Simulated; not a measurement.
All numbers below come from DFT PBE, scalar-relativistic, plane waves, PAW. All cells share a 420 eV cutoff and Γ-centred k meshes spaced about 0.3 Å⁻¹ or finer (0.25 for metals, 2π included). Collinear spin where magnetic atoms keep a moment.

These are static total energies at zero pressure.

Compare these two cells of NiF4, each relaxed at this level.

1. (ferromagnetic moments up to 2.1 μB)

```yaml
crystal:
  lattice:
    - [4.55131, 0.00000, 0.00000]
    - [0.00000, 4.55131, 0.00000]
    - [0.00000, 0.00000, 4.55131]
  atoms:
    - { symbol: Ni, position: [0.00000, 0.00000, 0.00000] }
    - { symbol: F, position: [0.22250, 0.22250, 0.22250] }
    - { symbol: F, position: [0.77750, 0.77750, 0.22250] }
    - { symbol: F, position: [0.22250, 0.77750, 0.77750] }
    - { symbol: F, position: [0.77750, 0.22250, 0.77750] }
```

2. (ferromagnetic moments up to 2.1 μB)

```yaml
crystal:
  lattice:
    - [-2.87727, 2.87727, 2.87727]
    - [2.87727, -2.87727, 2.87727]
    - [2.87727, 2.87727, -2.87727]
  atoms:
    - { symbol: Ni, position: [0.00000, 0.00000, 0.00000] }
    - { symbol: F, position: [0.35218, 0.35218, 0.35218] }
    - { symbol: F, position: [0.64782, 0.00000, 0.00000] }
    - { symbol: F, position: [0.00000, 0.00000, 0.64782] }
    - { symbol: F, position: [0.00000, 0.64782, 0.00000] }
```

Problem. Which would you expect to be lower, and how large is the difference?

Solution. They are level within the accuracy (5 meV/atom apart, with cell 2 the lower in these runs). Cell 1 has space group P-43m (No. 215), 18.9 Å³/atom and no gap on its mesh; cell 2 has space group I-43m (No. 217), 19.1 Å³/atom and no gap. Counting F atoms around Ni (those within 1.25 times the shortest such distance or 1.15 times the sum of covalent radii), cell 1 and cell 2 both have Ni 4. Both come from trial cells of a structure search, whose lowest cell (Cmmm, 15.0 Å³/atom) lies 117 meV/atom below the lower of the two.

The k mesh leaves some 4 meV/atom of noise in the energy of each metallic cell. Weakly bound directions are ill-defined at this level, which has no dispersion term (P-43m, I-43m), and this can change margins and order among such cells. No Hubbard U is applied to the open shell of Ni. Another magnetic order may lie lower. In such compounds a missing gap is often an artefact of a semilocal functional without U, since the open shell pins the Fermi level. Cells relaxed within their symmetry can be saddle points. Some structure types and database cells were kept out of the candidates from the start, so a known form may be missing.

Timing: 3 of the runs behind this (PBE cell relaxation; inputs of 5 atoms) took 32 to 59 s of wall time each, on 1 to 4 threads of Arm Neoverse V1. Launch command of the longest: `dft run input.yaml --threads 1 --pin off --max-ram 2560MiB --backend cpu --events-out ev --progress --plain --runs-dir out`. The hosts were shared, and the program was a development build.
